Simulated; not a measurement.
**Structure search for MgCd₃S₄**

Level of theory: DFT PBE, scalar-relativistic, plane waves, PAW. All cells share a 420 eV cutoff and Γ-centred k meshes spaced at most about 0.3 Å⁻¹ (2π included). No spin polarisation.

The zero of energy is the elements' standard structures at the same level; no fitted shifts are applied.

These are static total energies at zero pressure. Only the structures computed here compete, so a lower one can exist. Kohn–Sham gaps at this level usually fall short of measured ones. The reference form of S is held partly by dispersion forces, which this level lacks.

Invented guesses were relaxed alike, and ends that match in structure were merged. ΔE counts from the first row. Coordination counts S atoms around Cd and Mg (those within 1.25 times the shortest such distance or 1.15 times the sum of covalent radii). The ends were matched against large subsets of the Crystallography Open Database and the Materials Project, so a missing match doesn't prove that a structure is unreported.

```
#                            reached from  type and space group  atoms  Å³/atom  coordination  ΔE (meV/atom)  gap on mesh (eV)  in databases                                                checks
1  Mg and Cd ordered on zinc blende sites       P-43m (No. 215)      8     25.2    Mg 4, Cd 4              0              1.57      no match  no imaginary mode at Γ (other wave vectors untested)
2    Mg and Cd ordered on rock salt sites      P4/mmm (No. 123)      8     20.1    Mg 6, Cd 6            112              0.25      no match                                                     -
3    Mg and Cd ordered on rock salt sites      I4/mmm (No. 139)      8     20.1    Mg 6, Cd 6            112              0.25      no match                                                     -
4    Mg and Cd ordered on rock salt sites         Cmmm (No. 65)      8     20.1    Mg 6, Cd 6            112              0.26      no match                                                     -
```

The lowest: Space group P-43m (No. 215), cubic, a = 5.867 Å. Around Mg lie 4 S at 2.47 Å; Cd is surrounded by 4 S at 2.56 Å; around S lie 1 Mg at 2.47 Å and 3 Cd at 2.56 Å. Its energy over the elements is −0.850 eV/atom. A negative formation energy is needed for stability but isn't enough: competing phases decide. An observed structure of this formula, if there is one, may be missing.

```cif
data_structure
_symmetry_space_group_name_H-M 'P-43m'
_symmetry_Int_Tables_number 215
_cell_length_a 5.8674
_cell_length_b 5.8674
_cell_length_c 5.8674
_cell_angle_alpha 90.000
_cell_angle_beta 90.000
_cell_angle_gamma 90.000
_cell_volume 201.99
loop_
_atom_site_label
_atom_site_type_symbol
_atom_site_symmetry_multiplicity
_atom_site_Wyckoff_symbol
_atom_site_fract_x
_atom_site_fract_y
_atom_site_fract_z
_atom_site_occupancy
Mg1 Mg 1 b 0.50000 0.50000 0.50000 1
Cd1 Cd 3 d 0.00000 0.00000 0.50000 1
S1 S 4 e 0.74347 0.74347 0.74347 1
```

The second: Space group P4/mmm (No. 123), tetragonal, a = 3.844 Å, c = 10.894 Å. Around Mg lie 6 S at 2.66–2.72 Å; Cd on a site of symmetry 4/mmm has 6 S at 2.72–2.79 Å; Cd on a site of symmetry 4mm is surrounded by 6 S at 2.69–2.75 Å; around S on a site of symmetry 4mm lie 1 Mg at 2.66 Å and 5 Cd at 2.72–2.79 Å; 2 more sites not described. Counting S atoms around Cd and Mg, the first has Mg 4, Cd 4 and the second has Mg 6, Cd 6. Shaken at random and relaxed again, row 1 came back. Shaken at random and relaxed again, row 2 came back. Cells without such a test can be saddle points.

Space group P4/mmm (No. 123). a = 3.844 Å, b = 3.844 Å, c = 10.894 Å, α = 90.00°, β = 90.00°, γ = 90.00°
| atom | site | symmetry | x | y | z |
| --- | --- | --- | --- | --- | --- |
| Mg | 1b | 4/mmm | 0.0000 | 0.0000 | 0.5000 |
| Cd | 1a | 4/mmm | 0.0000 | 0.0000 | 0.0000 |
| Cd | 2h | 4mm | 0.5000 | 0.5000 | 0.2526 |
| S | 2g | 4mm | 0.0000 | 0.0000 | 0.2562 |
| S | 1d | 4/mmm | 0.5000 | 0.5000 | 0.5000 |
| S | 1c | 4/mmm | 0.5000 | 0.5000 | 0.0000 |

Some structure types and database cells were kept out of the candidates from the start, so a known form may be missing.
